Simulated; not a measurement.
# Two states of Mn₅Cd₄O₁₆

```xyz
25
Lattice="0.0225 5.9353 0.0045 3.8851 -2.9495 4.7699 7.1628 -2.9439 -4.6614" Properties=species:S:1:pos:R:3 pbc="T T T"
Mn    4.0574   -1.2603    4.5895
Mn    0.2960    4.4856   -0.0372
Mn    5.4670    1.4056    0.0065
O     6.6644   -2.9323   -0.5427
O     0.9585   -0.0804   -0.3509
O     9.9676    0.0830    0.6462
O     4.4203    3.0346    0.3218
Mn    4.7911   -2.9678    2.4112
Mn    6.1995    2.9361   -2.3431
O     5.9524   -1.4958    1.7894
O     7.6349   -1.5585   -2.9085
O     3.5573   -1.6638    2.9857
O     5.2446   -1.5373   -1.6667
O     3.6816    1.5598    2.9635
O     5.2274    1.5520   -1.6488
O     5.7730    1.4926    1.9293
O     7.8065    1.6474   -2.9371
Cd    8.4343    0.1289   -1.3699
Cd    2.9792    2.9959   -1.4416
Cd    8.1926   -2.7994    1.7343
Cd    2.5054    0.1600    1.5604
O     6.6885   -0.0882   -0.1468
O     1.2012    2.8671   -0.0685
O     9.7915   -2.8488    0.5313
O     4.3467    0.0301    0.3937
```

The numbers come from plane-wave PAW DFT: PBE, with U_eff = 6.65 eV on Mn d, U_eff = 6.34 eV on O p (all-electron-ortho-atomic projectors), 420 eV, 4×3×2 (shifted by 0.5, 0, 0 steps) k points, gaussian occupations (width 0.0536 eV). Nothing was relaxed.

State A: Mn1 up, Mn2 down, Mn3 up, O4 down, O7 down, Mn8 down, Mn9 up, O10 up, O11 down, O13 down, O22 down, O24 down, O25 down (collinear spin). State B: Mn1 up, Mn2 up, Mn3 up, O4 down, O7 down, Mn8 up, Mn9 up, O10 down, O11 down, O13 down, O22 down, O24 down, O25 down (collinear spin).

Problem. Which state is lower, and how do they differ?

Solution. State B is lower by 13.8 meV an atom at zero smearing.

```
state  free energy (meV/atom)  largest moment in a small sphere (μB)  net moment (μB/cell)  gap on mesh (eV)  pressure (GPa)  largest force (eV/Å)
    A                    13.8                                   3.33                  1.00              1.32            20.2                 12.27
    B                     0.0                                   3.35                 11.00              0.94            22.3                 11.96
```

Origin: a cell with a point defect, so it need not be a known compound. Caveats: an odd or shifted mesh can miss the band edges, so this level's true gap may be smaller; atoms or cell far from equilibrium.

Cost: of two timed runs behind this (inputs of 25 atoms), the shorter took 1.7 min of wall time and the longer 1.8 min, on 4 threads (processor not recorded). The program was a development build.
